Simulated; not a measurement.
Method: DFT PBE, scalar-relativistic, plane waves, PAW. Settings: cutoff 420 eV, Γ-centred meshes spaced at most about 0.3 Å⁻¹, and about 0.25 Å⁻¹ or finer for metals (2π included), Gaussian smearing. Spin is collinear.

All energies are static (0 K, no zero-point motion).

Question: Order these relaxed structures of Eu3MgB by energy, lowest first, with the energy over the lowest of them.
1.
(parallel moments up to 7.2 μB, with smaller opposite ones on B)
```xyz
5
Lattice="6.9176 0.0000 0.0000 -3.4588 5.9908 0.0000 0.0000 0.0000 4.2504" Properties=species:S:1:pos:R:3 pbc="T T T"
Mg    0.0000    0.0000    0.0000
Eu    3.4588    0.0000    0.0000
Eu   -1.7294    2.9954    0.0000
Eu    1.7294    2.9954    0.0000
B     0.0000    0.0000    2.1252
```

2.
(parallel moments up to 6.7 μB)
```xyz
5
Lattice="5.3796 0.0000 0.0000 0.0000 5.3796 0.0000 0.0000 0.0000 5.3796" Properties=species:S:1:pos:R:3 pbc="T T T"
Eu    0.0000    2.6898    2.6898
Eu    2.6898    0.0000    2.6898
Eu    2.6898    2.6898    0.0000
Mg    0.0000    0.0000    0.0000
B     2.6898    2.6898    2.6898
```

Answer: 2 (0 meV/atom), 1 (663 meV/atom). Forms: cell 2 antiperovskite type, Pm-3m; cell 1 P6/mmm. Counting Eu or Mg atoms around B (for each partner element, those within 1.25 times its shortest distance or 1.15 times the sum of covalent radii, where it is the nearest in units of that sum or under 1.3): cell 2 has B 6; cell 1 has B 2. Both come from invented guesses. Even the lowest of the cells shown lies +0.16 eV/atom against the elements.

The 4f shell of Eu is treated without a Hubbard U, which places its levels poorly. Another magnetic order may lie lower. Cells relaxed within their symmetry can be saddle points. Some candidate types were left out of the draw beforehand, so a known form may be missing.
